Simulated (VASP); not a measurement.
# Si3Ge (P-4m2) in VASP: further runs

One crystal, Si3Ge, is run at these levels: r2SCAN, PBE; tasks: single point.

Everything below comes from runs of VASP 6.6.1. Logs are shortened: lines on timing, memory, paths and dates and some standing lists are left out, and cuts for length are marked.

## (1) The cell of the first run

It takes space group P-4m2 (No. 115, tetragonal). The conventional cell has a = 3.859 Å, b = 3.859 Å, c = 5.514 Å, α = 90.00°, β = 90.00°, γ = 90.00°. Around Si (site symmetry 2mm) lie 2 Si at 2.36 Å and 2 Ge at 2.39 Å. Around Si (site symmetry -4m2) lie 4 Si at 2.36 Å. Ge (site symmetry -4m2) is surrounded by 4 Si at 2.39 Å.

The cell was built by a generator and needn't be a form met in nature.

## (2) Single point, r2SCAN (epitaxial_xy strain -0.8%)

POSCAR reads:

```
Si3Ge
1.0
    3.8585470850      0.0000000000      0.0000000000
    0.0000000000      3.8585470850      0.0000000000
    0.0000000000      0.0000000000      5.5139524886
Si Ge
3 1
Direct
    0.5000000000      0.0000000000      0.7548009297
    0.5000000000      0.5000000000      0.0000000000
    0.0000000000      0.5000000000      0.2451990703
    0.0000000000      0.0000000000      0.5000000000
```

INCAR.step1 reads:

```
  PREC = Accurate
  ENCUT = 520
  ISMEAR = 0
  SIGMA = 0.01
  LREAL = False
  LASPH = True
  NELM = 100
  NBANDS = 21
  GGA = PE
  ALGO = Normal
  EDIFF = 1E-4
  LWAVE = True
  LCHARG = False
```

INCAR.step2 reads:

```
  PREC = Accurate
  ENCUT = 520
  EDIFF = 1E-6
  ISMEAR = 0
  SIGMA = 0.01
  LREAL = False
  LASPH = True
  NELM = 100
  ALGO = Normal
  ISIF = 2
  LWAVE = False
  LCHARG = False
  METAGGA = R2SCAN
  LMIXTAU = True
  NBANDS = 21
  ISTART = 1
```

KPOINTS reads:

```
Automatic mesh
0
Gamma
  6 6 6
```

Potentials or basis: VASP PAW PBE potentials, release 64 (Si, Ge_d).

The run is started by

```
$ cat potpaw_PBE.64/Si/POTCAR potpaw_PBE.64/Ge_d/POTCAR > POTCAR
$ cp INCAR.step1 INCAR
$ mpirun -np 1 vasp_std > vasp.out
$ cp INCAR.step2 INCAR
$ mpirun -np 1 vasp_std > vasp.out
```

OUTCAR:

```text
PREC = Accurate
   ENCUT = 520
   EDIFF = 1E-6
   ISMEAR = 0
   LREAL = False
   LASPH = True
   NELM = 100
   ISIF = 2
   METAGGA = R2SCAN
   ISTART = 1

 ion  position               nearest neighbor table
   1  0.500  0.000  0.755-   2 2.36   2 2.36   4 2.39   4 2.39
   2  0.500  0.500  0.000-   1 2.36   3 2.36   1 2.36   3 2.36
   3  0.000  0.500  0.245-   2 2.36   2 2.36   4 2.39   4 2.39
   4  0.000  0.000  0.500-   1 2.39   3 2.39   3 2.39   1 2.39

  LATTYP: Found a simple tetragonal cell.
 ALAT       =     3.8585470850
 C/A-ratio  =     1.4290229890

  Lattice vectors:

 A1 = (   3.8585470850,   0.0000000000,   0.0000000000)
 A2 = (   0.0000000000,   3.8585470850,   0.0000000000)
 A3 = (   0.0000000000,   0.0000000000,   5.5139524886)

Analysis of symmetry for initial positions (statically):
=====================================================================
 Subroutine PRICEL returns:
 Original cell was already a primitive cell.

 Routine SETGRP: Setting up the symmetry group for a
 simple tetragonal supercell.

 Subroutine GETGRP returns: Found  8 space group operations
 (whereof  8 operations were pure point group operations)
 out of a pool of 16 trial point group operations.

The static configuration has the point symmetry D_2d.

Analysis of symmetry for dynamics (positions and initial velocities):
=====================================================================
 Subroutine PRICEL returns:
 Original cell was already a primitive cell.

 Routine SETGRP: Setting up the symmetry group for a
 simple tetragonal supercell.

 Subroutine GETGRP returns: Found  8 space group operations
 (whereof  8 operations were pure point group operations)
 out of a pool of 16 trial point group operations.

The dynamic configuration has the point symmetry D_2d.

 Subroutine INISYM returns: Found  8 space group operations
 (whereof  8 operations are pure point group operations),
 and found     1 'primitive' translations

----------------------------------------------------------------------------------------

                                     Primitive cell

  volume of cell :      82.0939

  direct lattice vectors                    reciprocal lattice vectors
[... 88 lines left out ...]
   LASPH  =      T    aspherical Exc in radial PAW
   ENCUT  =  520.0 eV  38.22 Ry    6.18 a.u.   7.17  7.17 10.25*2*pi/ulx,y,z
   NELM   =    100;   NELMIN=  2; NELMDL=  0     # of ELM steps
   EDIFF  = 0.1E-05   stopping-criterion for ELM
   LREAL  =      F    real-space projection
   EDIFFG = 0.1E-04   stopping-criterion for IOM
   NSW    =      0    number of steps for IOM
   IBRION =     -1    ionic relax: 0-MD 1-quasi-New 2-CG
   NFREE  =      0    steps in history (QN), initial steepest desc. (CG)
   ISIF   =      2    stress and relaxation
   ISYM   =      2    0-nonsym 1-usesym 2-fastsym
   POTIM  = 0.5000    time-step for ionic-motion
   TEBEG  =    0.0;   TEEND  =   0.0 temperature during run
   PSTRESS=    0.0 pullay stress
   NELECT =      26.0000    total number of electrons
   NUPDOWN=      -1.0000    fix difference up-down
   EMIN   =  10.00;   EMAX   =-10.00  energy-range for DOS
   EFERMI =   0.00;   METHOD = LEGACY
   ISMEAR =     0;   SIGMA  =   0.01  broadening in eV -4-tet -1-fermi 0-gaus
   EFERMI_NEDOS =   21; number of points for ismear=-14 and -15
   IALGO  =     38    algorithm
   IMIX   =      4    mixing-type and parameters
     AMIX     =   0.40;   BMIX     =  1.00
     AMIX_MAG =   1.60;   BMIX_MAG =  1.00
  volume/ion in A,a.u.               =      20.52       138.50
  Fermi-wavevector in a.u.,A,eV,Ry     =   1.115910  2.108764 16.942717  1.245255
  Thomas-Fermi vector in A             =   2.252519
   LORBIT       =      0    0 simple, 1 ext, 2 COOP (PROOUT), +10 PAW based schemes
   METAGGA = R2SCAN    functional components
   LHFCALC =     F    Hartree Fock is set to
   AEXX    =    0.0000 exact exchange contribution
   IVDW    =     0    specifies the selected vdW correction
   LEPSILON=     F    determine dielectric tensor
   LRPA    =     F    only Hartree local field effects (RPA)
 non-spin polarized calculation
 Gauss-broadening in eV      SIGMA  =   0.01
  energy-cutoff  :      520.00
  volume of cell :       82.09
 maximum number of plane-waves:      2232
 NGX is ok and might be reduce to    30
   NGX = 15   NGY = 15   NGZ = 21

 number of electron      26.0000008 magnetization

 Free energy of the ion-electron system (eV)
  ---------------------------------------------------
  ext. energy  EPLUGINS =         0.00000000
  ---------------------------------------------------
  free energy    TOTEN  =       -40.14175066 eV

  energy without entropy =      -40.14175066  energy(sigma->0) =      -40.14175066

 E-fermi :   5.6748     XC(G=0): -10.1536

 val. band max:        5.5931488962   @ k =   0.0000   0.0000   0.0000
 cond. band min:       6.0785459298   @ k =   0.5000   0.5000   0.0000
 fundamental gap:      0.4853970336
 Fermi energy:         5.6747709465

 k-point     1 :       0.0000    0.0000    0.0000
  band No.  band energies     occupation
      1     -19.3235      2.00000
      2     -19.3127      2.00000
      3     -19.3127      2.00000
      4     -19.2864      2.00000
      5     -19.2804      2.00000
      6      -7.2426      2.00000
[... 565 lines left out ...]
     20      13.8855      0.00000
     21      14.1594      0.00000

 [... further k-points ...]

------------------------ aborting loop because EDIFF is reached ----------------------------------------

  FORCE on cell =-STRESS in cart. coord.  units (eV):
  Direction    XX          YY          ZZ          XY          YZ          ZX
  --------------------------------------------------------------------------------------
  -------------------------------------------------------------------------------------
  Total        0.6227570      0.6227570     -0.0648668      0.0000000      0.0000000      0.0000000
  in kB       12.1539819     12.1539819     -1.2659672      0.0000000      0.0000000      0.0000000
  external PRESSURE =       7.6806655 kB  Pullay stress =       0.0000000 kB

 VOLUME and BASIS-vectors are now :
 -----------------------------------------------------------------------------
  energy-cutoff  :      520.00
  volume of cell :       82.09
      direct lattice vectors                 reciprocal lattice vectors
     3.858547085  0.000000000  0.000000000     0.259164908  0.000000000  0.000000000
     0.000000000  3.858547085  0.000000000     0.000000000  0.259164908  0.000000000
     0.000000000  0.000000000  5.513952489     0.000000000  0.000000000  0.181358110

 POSITION                                       TOTAL-FORCE (eV/Angst)
 -----------------------------------------------------------------------------------
      1.92927      0.00000      4.16194         0.000000     -0.000000      0.020728
      1.92927      1.92927      0.00000         0.000000      0.000000      0.000000
      0.00000      1.92927      1.35202        -0.000000     -0.000000     -0.020728
      0.00000      0.00000      2.75698         0.000000     -0.000000      0.000000
 -----------------------------------------------------------------------------------
    total drift:                                0.000000      0.000000      0.000000

  FREE ENERGIE OF THE ION-ELECTRON SYSTEM (eV)
  ---------------------------------------------------
  free  energy   TOTEN  =       -40.1417506571 eV

  energy  without entropy=      -40.1417506571  energy(sigma->0) =      -40.14175066
```

OUTCAR.step1:

```text
PREC = Accurate
   ENCUT = 520
   ISMEAR = 0
   LREAL = False
   LASPH = True
[... 806 lines left out ...]
      1.92927      0.00000      4.16194         0.000000     -0.000000      0.089610
      1.92927      1.92927      0.00000         0.000000     -0.000000      0.000000
      0.00000      1.92927      1.35202         0.000000      0.000000     -0.089610
      0.00000      0.00000      2.75698         0.000000      0.000000      0.000000
 -----------------------------------------------------------------------------------
    total drift:                                0.000000      0.000000      0.000000

  FREE ENERGIE OF THE ION-ELECTRON SYSTEM (eV)
  ---------------------------------------------------
  free  energy   TOTEN  =       -20.6945643595 eV

  energy  without entropy=      -20.6945643595  energy(sigma->0) =      -20.69456436
```

Run time: 89 s. Hardware: 1 thread of Intel Xeon 6975P-C (Granite Rapids), shared host; peak memory 0.23 GiB.

What came out:

```
Free energy            : -40.1418 eV
Pressure               : 0.8 GPa
Largest force          : 0.021 eV/Å
Band gap on the k mesh : 0.49 eV, indirect (least direct gap 0.87 eV)
```

Forces on the atoms (eV/Å):
```
Si   0.000  0.000  0.021
Si   0.000  0.000  0.000
Si   0.000  0.000 -0.021
Ge   0.000  0.000  0.000
```

Caveat: the PAW data sets were made with another functional, which shifts forces and pressure a little. A k mesh can miss the band edges.

## (3) Single point, PBE (epitaxial_xy strain -0.8%)

INCAR reads:

```
SYSTEM = Si3Ge
ALGO = Normal
EDIFF = 1E-6
ENCUT = 520
GGA = PE
ISIF = 2
ISMEAR = -1
LASPH = .TRUE.
LCHARG = .FALSE.
LREAL = .FALSE.
LWAVE = .FALSE.
NBANDS = 21
NELM = 100
PREC = Accurate
SIGMA = 0.02
```

KPOINTS reads:

```
k-points
0
G
  6 6 6
  0 0 0
```

POSCAR is that of step 2.

Potentials or basis: VASP PAW PBE potentials, release 64 (Si, Ge_d).

The run is started by

```
$ cat potpaw_PBE.64/Si/POTCAR potpaw_PBE.64/Ge_d/POTCAR > POTCAR
$ mpirun -np 1 vasp_std > vasp.out
```

It took 22 s on 1 thread of Intel Xeon 6975P-C (Granite Rapids), shared host; peak memory 0.22 GiB.

The run converged. Its results:

* Free energy: -20.6946 eV
* Pressure: 2.6 GPa
* Largest force: 0.089 eV/Å
* Band gap on the k mesh: 0.30 eV, indirect (least direct gap 0.65 eV)

Forces on the atoms (eV/Å):
```
Si   0.000  0.000  0.089
Si   0.000  0.000  0.000
Si   0.000  0.000 -0.089
Ge   0.000  0.000  0.000
```

Stress tensor (GPa, compression positive):
```
3.02 0.00 0.00
0.00 3.02 0.00
0.00 0.00 1.76
```

Levels at points of the mesh, in eV from the valence-band top:
```tsv
k point	band 10	band 11	band 12	band 13	band 14	band 15	band 16	band 17
(0.00, 0.00, 0.00)	-2.92	-0.12	0.00	0.00	0.65	0.83	2.50	2.50
(0.50, 0.00, 0.00)	-3.91	-3.85	-1.50	-1.24	2.22	2.60	4.62	4.81
(0.50, 0.50, 0.00)	-3.05	-2.99	-2.99	-2.94	0.30	0.74	0.74	0.88
(0.00, 0.00, 0.50)	-2.06	-2.06	-1.82	-1.82	0.94	1.26	3.07	3.16
(0.50, 0.00, 0.50)	-1.41	-1.37	-1.33	-1.09	0.96	1.43	3.13	3.36
(0.50, 0.50, 0.50)	-3.95	-3.95	-3.95	-3.87	4.08	4.25	4.25	4.40
```

## (4) Single point, PBE (hydrostatic strain -3.5%)

INCAR reads:

```
PREC = Accurate ; ENCUT = 520
EDIFF = 1E-6 ; ISMEAR = -1
SIGMA = 0.02 ; LREAL = F
LASPH = T ; NELM = 100
ALGO = Fast ; ISIF = 2
LWAVE = F ; LCHARG = F
GGA = PE ; NBANDS = 21
```

KPOINTS reads:

```
Automatic mesh
0
Gamma
  6 6 6
```

POSCAR reads:

```
Si3Ge
1.0
    3.7539572859      0.0000000000      0.0000000000
    0.0000000000      3.7539572859      0.0000000000
    0.0000000000      0.0000000000      5.2944907185
Si Ge
3 1
Direct
    0.5000000000      0.0000000000      0.7547639268
    0.5000000000      0.5000000000      0.0000000000
    0.0000000000      0.5000000000      0.2452360732
    0.0000000000      0.0000000000      0.5000000000
```

The run is started by

```
$ cat potpaw_PBE.64/Si/POTCAR potpaw_PBE.64/Ge_d/POTCAR > POTCAR
$ mpirun -np 1 vasp_std > vasp.out
```

Run time: 21 s. Hardware: 1 thread of Intel Xeon 6975P-C (Granite Rapids), shared host; peak memory 0.2 GiB.

It converged, with:

| Item | Value |
| --- | --- |
| Free energy | -20.3404 eV |
| Pressure | 13.5 GPa |
| Largest force | 0.102 eV/Å |
| Band gap on the k mesh | 0.15 eV, indirect (least direct gap 0.42 eV) |

Forces on the atoms (eV/Å):
```
Si   0.000  0.000  0.102
Si   0.000  0.000  0.000
Si   0.000  0.000 -0.102
Ge   0.000  0.000  0.000
```

Stress tensor (GPa, compression positive):
```
13.51  0.00  0.00
 0.00 13.51  0.00
 0.00  0.00 13.37
```

Levels at points of the mesh, in eV from the valence-band top:
| k point | band 11 | band 12 | band 13 | band 14 | band 15 | band 16 |
| --- | --- | --- | --- | --- | --- | --- |
| (0.00, 0.00, 0.00) | -0.06 | 0.00 | 0.00 | 0.42 | 0.65 | 2.58 |
| (0.50, 0.00, 0.00) | -4.17 | -1.66 | -1.41 | 2.20 | 2.65 | 4.82 |
| (0.50, 0.50, 0.00) | -3.21 | -3.21 | -3.17 | 0.15 | 0.63 | 0.63 |
| (0.00, 0.00, 0.50) | -2.28 | -2.05 | -2.05 | 0.79 | 1.13 | 3.09 |
| (0.50, 0.00, 0.50) | -1.38 | -1.33 | -1.22 | 1.33 | 1.80 | 3.17 |
| (0.50, 0.50, 0.50) | -4.37 | -4.37 | -4.26 | 4.19 | 4.40 | 4.40 |

## (5) Summary

```csv
level,cell,smearing,gap on the mesh (eV),pressure (GPa),largest force (eV/Å)
r2SCAN,epitaxial_xy strain -0.8%,gaussian 0.01 eV,0.49,0.8,0.02
PBE,epitaxial_xy strain -0.8%,fermi-dirac 0.02 eV,0.30,2.6,0.09
PBE,hydrostatic strain -3.5%,fermi-dirac 0.02 eV,0.15,13.5,0.10
```

Alike in all rows: task single point; potentials or basis VASP PAW PBE potentials, release 64 (Si, Ge_d); no spin polarisation; k mesh 6 × 6 × 6; cutoff (eV) 520.

Caveats: the PAW data sets were made with another functional, which shifts forces and pressure a little (some runs).

Total energies depend on the potentials used, so only differences within one code and one set of settings carry meaning.
